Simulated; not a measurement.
# CuO: relaxation of cell and atoms with PBEsol

CuO:

```
Cu O
1.0
     3.17953    0.00000    0.00000
    -1.58977    2.75356    0.00000
     0.00000    0.00000    4.43149
Cu O
2 2
Direct
  0.00000 0.00000 0.00000
  0.00000 0.00000 0.50000
  0.33333 0.66667 0.25000
  0.66667 0.33333 0.75000
```

Measurements of this composition are mostly on another form, of space group No. 15.

```
Program               : unnamed code
Task                  : relaxation of cell and atoms
Functional            : PBEsol
Potentials or basis   : built-in PAW
Cutoff                : 420 eV (not typed: the program's choice for these potentials)
k mesh                : 10 × 10 × 6
Occupations           : fermi-dirac, width 0.05 eV
Spin                  : no spin polarisation
Target pressure (GPa) : 0
```

```
Relaxed volume                         : 9.23 Å³/atom
Relaxed cell                           : a = 2.912 Å, b = 2.912 Å, c = 5.027 Å, α = 90.00°, β = 90.00°, γ = 120.00°
Space group after relaxing (to 0.05 Å) : P6_3/mmc (No. 194)
Energy gained by relaxing              : 181.2 meV/atom
Ionic steps                            : 12
Pressure after relaxing                : 0.0 GPa
Band gap on the k mesh                 : none (metal or under the smearing width)
```

Step by step:
| step | energy change (eV) | largest force (eV/Å) | volume (Å³) |
| --- | --- | --- | --- |
| 1 | 0.0000 | 0.0000 | 38.80 |
| 2 | -0.4605 | 0.0000 | 37.69 |
| 3 | -0.6747 | 0.0000 | 36.63 |
| 4 | -0.6857 | 0.0000 | 37.40 |
| 5 | -0.6945 | 0.0000 | 36.81 |
| 6 | -0.6944 | 0.0000 | 36.83 |
| 7 | -0.7200 | 0.0000 | 36.83 |
| 8 | -0.7241 | 0.0000 | 36.88 |
| 9 | -0.7241 | 0.0000 | 36.91 |
| 10 | -0.7249 | 0.0000 | 36.91 |
| 11 | -0.7249 | 0.0000 | 36.91 |
| 12 | -0.7249 | 0.0000 | 36.91 |

Final structure:
```
CELL_PARAMETERS angstrom
2.91183 0.00000 0.00000
-1.45591 2.52172 0.00000
0.00000 0.00000 5.02725
ATOMIC_POSITIONS crystal
Cu 0.00000 0.00000 0.00000
Cu 0.00000 0.00000 0.50000
O 0.33333 0.66667 0.25000
O 0.66667 0.33333 0.75000
```

Levels at points of the mesh, in eV from the Fermi level:
```tsv
k point	band 23	band 24	band 25	band 26	band 27	band 28
(0.00, 0.00, 0.00)	-1.88	-1.08	0.53	0.53	1.30	5.87
(0.00, 0.00, -0.50)	-0.34	-0.34	-0.34	-0.34	4.11	4.11
(0.00, -0.50, 0.00)	-1.47	-1.39	0.37	0.56	6.26	7.86
(0.00, -0.50, -0.50)	-0.57	-0.57	-0.44	-0.44	5.87	5.87
```

It took 24 s on 2 threads of Arm Neoverse V1, on a shared host, peak memory 0.36 GiB.

Caveat: the plane-wave basis is chosen anew once the cell has moved, so the energies of steps on either side of that aren't comparable; the pressure holds a Pulay correction of +0.9 GPa for the finite cutoff; the run has no spin polarisation; semilocal functionals often make such compounds metallic where correlation or magnetic order opens a gap, which also shifts bond lengths; the PAW data sets come from PBE, with cores solved anew for the run's functional, which leaves a small shift of forces and pressure. With open d or f shells a metallic result of PBEsol can be an artefact of self-interaction; +U or a hybrid may open a gap.
